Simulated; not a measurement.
**BaGaGeH: a short molecular-dynamics run**

What does BaGaGeH do over 30 steps of 0.5 fs at constant energy, with velocities drawn for 100 K? The cell is a distorted structure of 4 atoms, taken as it stands, without a relaxation.

Program: an electronic-structure code. Level of theory: DFT PBE, plane waves, PAW, scalar-relativistic, no spin polarisation. These are calculated values, not measurements.

### Step 1. The system as given

The cell holds 4 atoms (BaGaGeH): a = 4.238 Å, b = 4.301 Å, c = 5.189 Å, α = 87.69°, β = 88.95°, γ = 61.50°.

As a file:

```cif
data_structure
_symmetry_space_group_name_H-M 'P 1'
_symmetry_Int_Tables_number 1
_cell_length_a 4.2384
_cell_length_b 4.3010
_cell_length_c 5.1885
_cell_angle_alpha 87.690
_cell_angle_beta 88.954
_cell_angle_gamma 61.503
_cell_volume 83.05
loop_
_atom_site_label
_atom_site_type_symbol
_atom_site_fract_x
_atom_site_fract_y
_atom_site_fract_z
_atom_site_occupancy
Ga1 Ga 0.62993 0.65905 0.54719 1
Ba1 Ba 0.02781 0.94969 0.03592 1
Ge1 Ge 0.32152 0.34376 0.43697 1
H1 H 0.69742 0.62429 0.84422 1
```

### Step 2. The run

Input file input.yaml:

```yaml
crystal:
  lattice:
    - [2.152367, 3.650949, 0.039374]
    - [-2.213828, 3.686433, 0.086762]
    - [-0.057058, 0.087684, 5.187482]
  atoms:
    - { symbol: Ga, position: [0.629929, 0.659051, 0.547194] }
    - { symbol: Ba, position: [0.027814, 0.94969, 0.035923] }
    - { symbol: Ge, position: [0.321518, 0.343762, 0.436973] }
    - { symbol: H, position: [0.697424, 0.624286, 0.844221] }
kpoints:
  mp_grid: { grid: [4, 4, 3] }
magnetization:
  spin_polarized: false
scf:
  occupations: { method: fermi_dirac, width: 0.1 }
  convergence: { dr2_threshold: 1.0e-06 }
hamiltonian:
  pseudopotentials: { kind: paw }
  xc: pbe
basis:
  ecutwfc: "36.7 Ry"
  xc_grid: 4
md:
  timestep: 0.5
  n_steps: 30
  ensemble: nve
  temperature: 100.0
  initial_velocities: maxwell_boltzmann
  seed: 299666
```

The run is started by

```console
dft run input.yaml --threads 2 --pin off --max-ram 2560MiB --backend cpu --events-out ev --progress --plain --runs-dir out
```

What it wrote (excerpt; [...] marks lines left out):

```text
Warning: md: disabling space-group detection — thermal motion breaks the input geometry's symmetry, so no spatial operation reduces the k-mesh or symmetrises the density; time reversal is kept, so that k and −k are solved as one point where they differ and the mesh holds both, and exact [...]
Warning: scf.convergence.dr2_threshold = 1e-6 eV is looser than this run's default, which is 1e-7 eV or tighter. The error in the forces grows as the threshold's square root, so leave the key out unless less accurate forces are enough
Warning: RAYON_NUM_THREADS=2 ignored (pool sized by the plan → 2); use --threads N
[...]
Pseudopotentials: kind: paw
Pseudopotential: Ga, paw, valence charge 13, recommended cutoff 420 eV (normal), Ga.paw
Pseudopotential: Ba, paw, valence charge 10, recommended cutoff 420 eV (normal), Ba.paw
Pseudopotential: Ge, paw, valence charge 14, recommended cutoff 420 eV (normal), Ge.paw
Pseudopotential: H, paw, valence charge 1, recommended cutoff 420 eV (normal), H.paw
Functional definition: PBE
[...]
Crystal: 4 atoms, lattice volume = 83.055 Å³
Basis set: ecut = 499.3289376138798 eV, 2107 PW (Γ), exchange–correlation on 128×128×160 points (64 copies of the dense FFT grid, shifted against one another)
Bands: 23, of which v1, the nominal top of the filled ones, is band 19 counted from 1 (18 counted from 0)
Symmetry: 1 space group operations
k-points: 26 of 48 (time reversal used)
[...]
SCF iter   1: F=—  HF=-14044.993734 eV  |F-HF|=—  |Δ(HF+E_count)|=         —  Δρ=1.52e-3  dr2=2.15e-3  ethr=1.77e-3  ⟨swp⟩=7.2  Hψ=3055  notcnv=0
[...]
md step     0: t =     0.00 fs  T =   100.0 K  F+E_penalty+E_count = -14044.99219106 eV  E_kin = 0.038778 eV  conserved = -14044.95341306 eV  (7 SCF iters)
[...]
md step     2: t =     1.00 fs  T =   148.1 K  F+E_penalty+E_count = -14045.01097317 eV  E_kin = 0.057418 eV  conserved = -14044.95355538 eV  (5 SCF iters)
[...]
md step     4: t =     2.00 fs  T =   208.7 K  F+E_penalty+E_count = -14045.03463677 eV  E_kin = 0.080947 eV  conserved = -14044.95368990 eV  (5 SCF iters)
[...]
md step     6: t =     3.00 fs  T =   259.0 K  F+E_penalty+E_count = -14045.05420118 eV  E_kin = 0.100444 eV  conserved = -14044.95375690 eV  (2 SCF iters)
[...]
md step     8: t =     4.00 fs  T =   285.6 K  F+E_penalty+E_count = -14045.06451467 eV  E_kin = 0.110768 eV  conserved = -14044.95374690 eV  (2 SCF iters)
[...]
md step     9: t =     4.50 fs  T =   289.2 K  F+E_penalty+E_count = -14045.06585789 eV  E_kin = 0.112137 eV  conserved = -14044.95372133 eV  (2 SCF iters)
[...]
md step    10: t =     5.00 fs  T =   286.9 K  F+E_penalty+E_count = -14045.06493185 eV  E_kin = 0.111244 eV  conserved = -14044.95368761 eV  (5 SCF iters)
SCF iter   1: F=—  HF=-14045.062119 eV  |F-HF|=—  |Δ(HF+E_count)|=         —  Δρ=1.03e-4  dr2=1.05e-5  ethr=3.90e-8  ⟨swp⟩=3.3  Hψ=1224  notcnv=0
```

### Step 3. The output, continued

The log, continued (excerpt; [...] marks lines left out):

```text
[...]
SCF iter   2: F=—  HF=-14045.062120 eV  |F-HF|=—  |Δ(HF+E_count)|=   1.04e-6  Δρ=6.60e-5  dr2=4.40e-6  ethr=2.75e-8  ⟨swp⟩=2.0  Hψ=1143  notcnv=0
[...]
md step    11: t =     5.50 fs  T =   279.7 K  F+E_penalty+E_count = -14045.06212013 eV  E_kin = 0.108469 eV  conserved = -14044.95365092 eV  (3 SCF iters)
[...]
md step    16: t =     8.00 fs  T =   212.6 K  F+E_penalty+E_count = -14045.03595319 eV  E_kin = 0.082450 eV  conserved = -14044.95350366 eV  (3 SCF iters)
[...]
md step    21: t =    10.50 fs  T =   179.5 K  F+E_penalty+E_count = -14045.02308673 eV  E_kin = 0.069625 eV  conserved = -14044.95346222 eV  (3 SCF iters)
[...]
md step    26: t =    13.00 fs  T =   224.5 K  F+E_penalty+E_count = -14045.04053363 eV  E_kin = 0.087044 eV  conserved = -14044.95348983 eV  (2 SCF iters)
[...]
md step    29: t =    14.50 fs  T =   280.1 K  F+E_penalty+E_count = -14045.06213790 eV  E_kin = 0.108622 eV  conserved = -14044.95351617 eV  (2 SCF iters)
[...]
md step    30: t =    15.00 fs  T =   301.4 K  F+E_penalty+E_count = -14045.07040636 eV  E_kin = 0.116884 eV  conserved = -14044.95352280 eV  (4 SCF iters)
SCF converged after 4 iterations
Free energy (F): -14045.070406 eV
[...]
E sigma→0 (E₀):  -14045.065567 eV
Entropy (-TS):   -0.009679 eV (-2.420 meV/atom)
Fermi energy:    8.985504 eV
[...]
--- Forces (eV/Å), atoms counted from 1 ---
  atom   1  Ga     0.30298582     1.05925896     0.79208520
  atom   2  Ba    -0.74424531     0.21812252    -0.69206984
  atom   3  Ge     0.50937847    -1.10001964     0.49366484
  atom   4  H     -0.06815848    -0.17742839    -0.59371895
[...]
--- MD trajectory: 30 steps, t = 0.0 → 15.0 fs ---
  final state: T = 301.4 K   F+E_penalty+E_count = -14045.07040636 eV   E_kin = 0.116884 eV
  conserved energy: peak-to-peak 3.474e-4 eV (8.685e-5 eV/atom) over 15.0 fs
```

Wall time 54 s (2 threads of Arm Neoverse V2, shared host); peak memory 0.49 GiB.

### Step 4. The trajectory

One step in 2; energies are changes from step 0; msd is the mean square displacement from the start, the centre of mass held:

| time (fs) | T (K) | potential energy change (meV/atom) | total energy change (meV/atom) | msd H (Å²) | msd Ge (Å²) | msd Ga (Å²) | msd Ba (Å²) |
| --- | --- | --- | --- | --- | --- | --- | --- |
| 0.0 | 100 | 0.0 | 0.00 | 0.000 | 0.000 | 0.000 | 0.000 |
| 1.0 | 148 | -4.7 | -0.04 | 0.001 | 0.000 | 0.000 | 0.000 |
| 2.0 | 209 | -10.6 | -0.07 | 0.004 | 0.000 | 0.000 | 0.000 |
| 3.0 | 259 | -15.5 | -0.09 | 0.010 | 0.000 | 0.000 | 0.000 |
| 4.0 | 286 | -18.1 | -0.08 | 0.020 | 0.000 | 0.000 | 0.000 |
| 5.0 | 287 | -18.2 | -0.07 | 0.033 | 0.000 | 0.000 | 0.000 |
| 6.0 | 269 | -16.4 | -0.05 | 0.050 | 0.000 | 0.000 | 0.000 |
| 7.0 | 241 | -13.7 | -0.04 | 0.068 | 0.000 | 0.000 | 0.000 |
| 8.0 | 213 | -10.9 | -0.02 | 0.087 | 0.000 | 0.000 | 0.000 |
| 9.0 | 191 | -8.8 | -0.02 | 0.104 | 0.000 | 0.000 | 0.000 |
| 10.0 | 180 | -7.8 | -0.01 | 0.119 | 0.000 | 0.000 | 0.000 |
| 11.0 | 182 | -8.0 | -0.01 | 0.131 | 0.000 | 0.000 | 0.000 |
| 12.0 | 198 | -9.5 | -0.02 | 0.139 | 0.000 | 0.000 | 0.000 |
| 13.0 | 224 | -12.1 | -0.02 | 0.143 | 0.000 | 0.000 | 0.000 |
| 14.0 | 260 | -15.5 | -0.02 | 0.144 | 0.000 | 0.000 | 0.000 |
| 15.0 | 301 | -19.6 | -0.03 | 0.142 | 0.001 | 0.000 | 0.000 |

time (fs), T (K) and a bar:
```
      0.0        100 
      0.5        121 ###
      1.5        178 ############
      2.0        209 ################
      2.5        236 ####################
      3.5        276 ##########################
      4.0        286 ############################
      4.5        289 ############################
      5.0        287 ############################
      6.0        269 #########################
      6.5        256 #######################
      7.0        241 #####################
      8.0        213 #################
      8.5        201 ###############
      9.0        191 ##############
     10.0        180 ############
     10.5        180 ############
     11.0        182 ############
     11.5        189 #############
     12.5        210 ################
     13.0        224 ###################
     13.5        241 #####################
     14.5        280 ###########################
     15.0        301 ##############################
```

### Step 5. Positions and forces

Extended XYZ, with forces in eV/Å:

```xyz
4
Lattice="2.152 3.651 0.039 -2.214 3.686 0.087 -0.057 0.088 5.187" Properties=species:S:1:pos:R:3:forces:R:3 pbc="T T T" time_fs=2.0 T=209 dE=-0.0424
Ga   -0.134    4.776    2.922    0.126    1.224   -0.264
Ba   -2.044    3.607    0.269   -0.657    0.291   -0.634
Ge   -0.095    2.479    2.308    0.592   -1.430    0.106
H     0.086    4.959    4.505   -0.061   -0.084    0.792
4
Lattice="2.152 3.651 0.039 -2.214 3.686 0.087 -0.057 0.088 5.187" Properties=species:S:1:pos:R:3:forces:R:3 pbc="T T T" time_fs=4.0 T=286 dE=-0.0723
Ga   -0.133    4.775    2.924    0.206    1.281    0.269
Ba   -2.044    3.607    0.268   -0.657    0.347   -0.655
Ge   -0.096    2.477    2.308    0.604   -1.387    0.192
H     0.098    4.993    4.579   -0.153   -0.240    0.195
4
Lattice="2.152 3.651 0.039 -2.214 3.686 0.087 -0.057 0.088 5.187" Properties=species:S:1:pos:R:3:forces:R:3 pbc="T T T" time_fs=5.5 T=280 dE=-0.0699
Ga   -0.133    4.775    2.925    0.254    1.308    0.550
Ba   -2.044    3.608    0.267   -0.658    0.393   -0.672
Ge   -0.097    2.475    2.307    0.604   -1.353    0.264
H     0.104    5.012    4.640   -0.201   -0.349   -0.142
4
Lattice="2.152 3.651 0.039 -2.214 3.686 0.087 -0.057 0.088 5.187" Properties=species:S:1:pos:R:3:forces:R:3 pbc="T T T" time_fs=7.5 T=226 dE=-0.0491
Ga   -0.132    4.776    2.927    0.295    1.310    0.751
Ba   -2.044    3.609    0.266   -0.662    0.444   -0.689
Ge   -0.098    2.472    2.307    0.595   -1.307    0.353
H     0.104    5.027    4.717   -0.228   -0.447   -0.414
4
Lattice="2.152 3.651 0.039 -2.214 3.686 0.087 -0.057 0.088 5.187" Properties=species:S:1:pos:R:3:forces:R:3 pbc="T T T" time_fs=9.5 T=184 dE=-0.0326
Ga   -0.131    4.777    2.930    0.315    1.277    0.822
Ba   -2.045    3.611    0.264   -0.671    0.454   -0.702
Ge   -0.098    2.469    2.306    0.578   -1.260    0.425
H     0.096    5.024    4.778   -0.221   -0.471   -0.545
4
Lattice="2.152 3.651 0.039 -2.214 3.686 0.087 -0.057 0.088 5.187" Properties=species:S:1:pos:R:3:forces:R:3 pbc="T T T" time_fs=11.0 T=182 dE=-0.0320
Ga   -0.130    4.779    2.932    0.320    1.234    0.833
Ba   -2.045    3.612    0.263   -0.683    0.424   -0.708
Ge   -0.098    2.465    2.306    0.562   -1.221    0.463
H     0.085    5.011    4.811   -0.198   -0.436   -0.587
4
Lattice="2.152 3.651 0.039 -2.214 3.686 0.087 -0.057 0.088 5.187" Properties=species:S:1:pos:R:3:forces:R:3 pbc="T T T" time_fs=13.0 T=224 dE=-0.0483
Ga   -0.129    4.781    2.935    0.316    1.156    0.821
Ba   -2.046    3.613    0.261   -0.708    0.338   -0.707
Ge   -0.097    2.461    2.306    0.537   -1.164    0.491
H     0.063    4.978    4.835   -0.145   -0.329   -0.605
4
Lattice="2.152 3.651 0.039 -2.214 3.686 0.087 -0.057 0.088 5.187" Properties=species:S:1:pos:R:3:forces:R:3 pbc="T T T" time_fs=15.0 T=301 dE=-0.0782
Ga   -0.127    4.784    2.939    0.303    1.059    0.792
Ba   -2.046    3.615    0.259   -0.744    0.218   -0.692
Ge   -0.097    2.455    2.307    0.509   -1.100    0.494
H     0.036    4.933    4.836   -0.068   -0.177   -0.594
```

### Step 6. What came out

| quantity | value |
| --- | --- |
| length | 30 steps of 0.5 fs |
| temperature, first and last step | 100 and 301 K |
| temperature, second half | mean 216 K, from 180 to 301 K |
| potential energy, second half | -11 meV/atom from the start |
| largest change of the total energy | 0.09 meV/atom |
| mean square displacement, second half | H 0.124, Ge 0.000, Ga 0.000, Ba 0.000 Å² |

**Reading.** The temperature starts at 100 K and averages 216 K in the second half, where it ranges from 180 to 301 K; the start was no minimum (force components up to 1.5 eV/Å), and the potential energy that it sheds (11 meV/atom) turns into motion. The total energy strays from its start by at most 0.09 meV/atom, 0.4 % of the mean kinetic energy, which is good for a step of 0.5 fs. No atom gets farther than 0.38 Å from its start, with the drift of the whole removed, against a typical distance of 2.0 Å between sites at the start. Settings off the usual here: scf.convergence.dr2_threshold, basis.ecutwfc, basis.xc_grid. Averages from a run of 15 fs with 4 atoms are rough. The nuclei move classically, without zero-point motion, which matters most for hydrogen.
